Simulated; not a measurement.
**Two states of NaSc₂Ga₂S₈**

```
CELL_PARAMETERS angstrom
3.83438 6.66646 -0.03241
-3.86794 6.68584 -0.01456
-0.01429 -0.02172 6.16572
ATOMIC_POSITIONS crystal
Ga 0.64505 0.66947 0.40299
Ga 0.32035 0.33616 0.59990
Sc 0.50490 0.50593 0.99279
Sc 0.48050 0.01189 0.99519
S 0.67499 0.67347 0.76674
S 0.32354 0.31079 0.22438
S 0.37387 0.80229 0.24563
S 0.81913 0.35463 0.24740
S 0.82519 0.82217 0.22092
S 0.18838 0.16243 0.73245
S 0.18146 0.63534 0.77145
S 0.64983 0.17448 0.72331
Na 0.01335 0.97682 0.51032
```

Level: PBE; 420 eV; 3×3×3 (shifted by 0, 0, 0.5 steps) mesh; gaussian occupations (width 0.0579 eV); the program, fixed geometry. The cell carries a charge of -1 e on a uniform background.

State A: no moments (no spin polarisation). State B: S9 up (collinear spin).

Q: Which state is lower, and how do they differ?

A: State B is lower by 5.7 meV an atom at zero smearing; in free energy at this smearing B lies -5.2 meV an atom from A. So small a gap isn't resolved on this mesh where a state is a metal.

| state | free energy (meV/atom) | largest moment in a small sphere (μB) | net moment (μB/cell) | gap on mesh (eV) | pressure (GPa) | largest force (eV/Å) |
| --- | --- | --- | --- | --- | --- | --- |
| A | 5.2 | 0.00 | 0.00 | metal | n/a | 3.94 |
| B | 0.0 | 0.40 | 1.96 | metal | n/a | 3.93 |

Origin: a cell with a point defect, so it need not be a known compound. Caveats: the k mesh is coarse if the cell is a metal; atoms or cell far from equilibrium; charged cell with a uniform background.

Run times: of two timed runs behind this (inputs of 13 atoms), the shorter needed 9.4 s of wall time and the longer 21 s, on 2 threads (processor not recorded). The program was a development build.
